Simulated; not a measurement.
The elements of this relaxed trial crystal are hidden behind letters.

```
lattice vectors (Å)
   7.6151    0.0000    0.0000
  -3.8075    6.5949    0.0000
   0.0000    0.0000   10.6815
fractional positions
X 0.2442 0.0000 0.5000
X 0.0000 0.2442 0.8333
X 0.7558 0.7558 0.1667
X 0.7558 0.0000 0.5000
X 0.0000 0.7558 0.8333
X 0.2442 0.2442 0.1667
Z 0.5000 0.0000 0.5000
Z 0.1595 0.8405 0.6667
Z 0.3190 0.1595 0.3333
Z 0.8405 0.1595 0.6667
Z 0.0000 0.5000 0.8333
Z 0.1595 0.3190 0.0000
Z 0.6810 0.8405 0.3333
Z 0.8405 0.6810 0.0000
Z 0.5000 0.5000 0.1667
```

Computed with DFT PBE, scalar-relativistic, plane waves, PAW. Plane waves to 420 eV, a 6×6×4 mesh through Γ for the 15-atom cell and 0.01 eV Gaussian smearing; no spin polarisation.

- Space group: P6_422 (No. 181)
- Conventional cell: a = 7.615 Å, c = 10.682 Å
- Volume per atom: 35.76 Å³
- Density: 2.71 g/cm³
- Formation energy: −0.609 eV/atom
- Gap on the 6×6×4 mesh of the 15-atom cell: 0.13 eV

Energies are uncorrected and count from the elements' standard states at the same level.

**Question.** X is a p-block element of period 5 and Z is a p-block element of period 2. Which elements are they?

**Answer.** X = Sb, Z = O, so the formula is Sb2O3. Density times volume gives a mean mass of 2.71 × 35.76/1.6605 = 58.4 u per atom, and this set has 58.3 u. Sb has 1 O at 1.95 Å and 2 O at 2.07 Å; O on a site of symmetry 222 is surrounded by 2 Sb at 1.95 Å; O on a site of symmetry 2 is surrounded by 2 Sb at 2.07 Å. Other sets within the hints have nearly the same mass, so mass alone doesn't settle it; this one was computed.

Spin–orbit coupling, which can matter for Sb, is left out. Kohn–Sham gaps at this level usually fall short of measured ones. The missing spin–orbit coupling can work the other way here. Symmetry constrained the relaxation, so the result can be a saddle point.

Wall times with 15 atoms in the input, where recorded: PBE single point, 28 s; PBE cell relaxation (2 runs), 8.4 to 21 min each. They ran on one thread of Intel Xeon Platinum 8375C (Ice Lake). Launch command: `dft run input.yaml --threads 1 --pin off --max-ram 2560MiB --backend cpu --events-out ev --progress --plain --runs-dir out`. This isn't a like-for-like benchmark. The hosts were shared, so the times are rough. The program was a development build.
